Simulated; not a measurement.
CrN:

```
Cr N
1.0
     2.60648    0.00000    0.00000
     0.00000    2.60648    0.00000
     0.00000    0.00000    2.60648
Cr N
1 1
Direct
  0.00000 0.00000 0.00000
  0.50000 0.50000 0.50000
```

The cell comes from a database or a generator and needn't be the stable form of this composition.

Program: an electronic-structure code. Alike in all runs: potentials or basis built-in PAW; spin collinear, ferromagnetic start; cell as given; cutoff (eV) 420; smearing fermi-dirac 0.05 eV. Hardware: 2 threads of Arm Neoverse N1, on a shared host.

Question: Order these runs on this cell by their wall time, lowest first.
A. task band structure; level PBE+U; U Cr d U = 1 eV; k mesh 10 × 10 × 10; points for each segment of the path 14; hubbard projectors ortho-atomic (the default); double counting fll (the default)
B. task band structure; level PBE+U; U Cr d U = 2 eV; k mesh 10 × 10 × 10; points for each segment of the path 14; hubbard projectors ortho-atomic (the default); double counting fll (the default)
C. task band structure; level PBE+U; U Cr d U = 6 eV; k mesh 10 × 10 × 10; points for each segment of the path 14; hubbard projectors ortho-atomic (the default); double counting fll (the default)
D. task single point; level PBE; fixed moment (μB) 2.2; k mesh 9 × 9 × 9
E. task band structure; level PBE+U; U Cr d U = 3 eV; k mesh 10 × 10 × 10; points for each segment of the path 14; hubbard projectors ortho-atomic (the default); double counting fll (the default)

Answer: D (1.5 s), E (5.1 s), B (11 s), C (24 s), A (130 s).

Caveats: a cell with one magnetic atom can't hold antiferromagnetic order, which such compounds often take; the magnetic or orbital state may not be the lowest (some runs); the total moment is fixed, so each spin has its own Fermi level (some runs).
